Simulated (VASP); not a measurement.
AlP, 4 atoms in the cell. Symmetry: Imm2, No. 44, orthorhombic system. Conventional cell: a = 3.831 Å, b = 3.850 Å, c = 5.418 Å, α = 90.00°, β = 90.00°, γ = 90.00°. Al (site symmetry mm2) is surrounded by 4 P at 2.35 Å. Around P (site symmetry mm2) lie 4 Al at 2.35 Å. The cell was built by a generator and isn't the measured one.

| Item | Value |
| --- | --- |
| Program | VASP 6.6.1 |
| Task | single point |
| Functional | LDA |
| Potentials or basis | VASP PAW LDA potentials, release 64 (Al, P) |
| Cutoff | 520 eV |
| k mesh | 8 × 6 × 8 |
| Occupations | gaussian, width 0.02 eV |
| Spin | no spin polarisation |
| Dipole correction | no |
| Further INCAR settings | ALGO = Fast; EDIFF = 1e-07; NBANDS = 16 |

Potentials or basis: VASP PAW LDA potentials, release 64 (Al, P).

Command:

```console
$ cat potpaw_LDA.64/Al/POTCAR potpaw_LDA.64/P/POTCAR > POTCAR
$ mpirun -np 1 vasp_std > vasp.out
```

Hardware: 1 thread of Intel(R) Xeon(R) 6975P-C (Granite Rapids), on a shared host.

Question: How long does it take, and how much memory?

Answer: Run time: 55 s on 1 thread of Intel(R) Xeon(R) 6975P-C (Granite Rapids), with other jobs on the host, peak memory 0.22 GiB. Counts: scf iterations 16, k points 100.
